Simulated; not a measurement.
## O started on a N site in zincblende BN, 64 atoms, charge −1

All numbers come from an electronic-structure code (PAW, plane waves, no spin–orbit coupling) at the single k point (¼, ¼, ¼) without its symmetry partners. The atoms were relaxed with PBEsol in a fixed cell; other functionals are single points on those atoms unless said otherwise. The valence top and gap of the host come from its small cell on a dense mesh, with the band extrema sought between the mesh points, lined up by the mean potential, PBEsol gap 4.30 eV, HSE06 gap 5.80 eV. The charge correction uses an assumed dielectric constant of 7.1.

Cell: a = 7.212 Å, b = 7.212 Å, c = 7.212 Å, α = 90.00°, β = 90.00°, γ = 90.00°.

Nearest atoms after relaxation, from the placed atom (for vacancies from the middle of the vacant sites): B at 1.53 Å, B at 1.54 Å, B at 1.55 Å, B at 2.30 Å, N at 2.41 Å, N at 2.43 Å, N at 2.43 Å, N at 2.54 Å.

Chemical potentials μ are those of reference phases of the elements at zero temperature by the same functional (the usual solids, diamond for C, grey Sn, and the molecules H2, N2, O2, F2, Cl2, Br2 and S8).

```csv
functional,E(defect) − E(host) − Σ nμ + q·E_VBM (eV),monopole (eV),alignment (eV),formation energy at E_F = VBM (eV),moment (μB),"wall time, shared host"
PBEsol,6.44,0.40,-0.12,6.72,0 (no spin),100 s on 8 threads of Platinum 8259CL (relaxation)
HSE06,7.54,0.40,-0.12,7.82,0 (no spin),61 s on 8 threads of Platinum 8259CL
```

Problem. How does the monopole term follow by hand for this cubic cell?

Solution. q²·α·e²/(4πε₀)/(2εL) with the Madelung constant α = 2.837 and e²/4πε₀ = 14.40 eV·Å: 1 × 2.837 × 14.40 / (2 × 7.1 × 7.212) = 0.40 eV.

HSE06 one-electron levels near the gap (the ten most localised at most), from the host's valence top, not corrected for the charge's images:

```
level (eV)  spin  filling  atoms sharing it  element of the atom with most weight
      0.26  both     2.00               6.4                                     N
      3.02  both     2.00               8.8                                     B
```

All elements are taken at their own reference at once; growth conditions shift these energies, within the limits that competing phases set.

One k point and a cell of this size can leave errors of several tenths of an eV in such numbers.

Hardware for the timed runs behind this: 7 to 8 threads of Arm Neoverse V2 (where recorded), plus one NVIDIA GB200 GPU for one of the runs. Some machines were shared, and the program was a development build.
